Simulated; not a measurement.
Theory: DFT PBE, scalar-relativistic, plane waves, PAW. Plane waves to 420 eV, a 12×12×4 mesh through Γ for the 8-atom cell and 0.10 eV Gaussian smearing; no spin polarisation.

Formation energies are uncorrected and count from the elements' standard states at the same level.

Problem. Propose a candidate for a trigonal metal that holds Al and 2 more elements, with a formation energy near −1.18 eV/atom and about 12 Å³ per atom, in a cell of 8 atoms.

Solution. Li2AlO, space group P-3m1 (No. 164). Around Li on its first site lie 3 O at 1.88 Å, 1 O at 2.12 Å and 6 Li at 2.27 Å; Li on its second site has 3 O at 1.91 Å, 3 Li at 2.27 Å, 6 Li at 3.04 Å, 3 Li at 3.36 Å and 3 Al at 3.39 Å; Al is surrounded by 9 Al at 2.88–3.04 Å and 3 Li at 3.39 Å; around O lie 6 Li at 1.88–1.91 Å and 1 Li at 2.12 Å.

```xyz
8
Lattice="3.0422 0.0000 0.0000 -1.5211 2.6346 0.0000 0.0000 0.0000 12.3705" Properties=species:S:1:pos:R:3 pbc="T T T"
Li    1.5211    0.8782   11.6535
Li    0.0000    0.0000   10.2225
Li    0.0000    1.7564    0.7170
Li    0.0000    0.0000    2.1480
Al    0.0000    1.7564    5.0454
Al    1.5211    0.8782    7.3251
O     0.0000    1.7564   10.9717
O     1.5211    0.8782    1.3988
```

- Volume per atom: 12.39 Å³
- Density: 1.90 g/cm³
- Formation energy: −1.18 eV/atom
- Gap on the 12×12×4 mesh of the 8-atom cell: 0 eV (a metal)

It was reached by relaxing an invented guess, and it needn't be the stable form of this composition. The answer needn't be unique; the calculation gave this one.

A later test with randomly moved atoms came back to the same energy, though modes that don't fit the test's cell weren't probed.

Wall time of the runs with 8 atoms in the input, where recorded: PBE single point (2 runs), 7 to 7.2 s each; PBE cell relaxation (2 runs), 11 to 39 s each. They ran on one thread of Intel Xeon Platinum 8488C (Sapphire Rapids). Launch command: `dft run input.yaml --threads 1 --pin off --max-ram 2560MiB --backend cpu --events-out ev --progress --plain --runs-dir out`. This isn't a like-for-like benchmark. The hosts were shared, and the program was a development build.
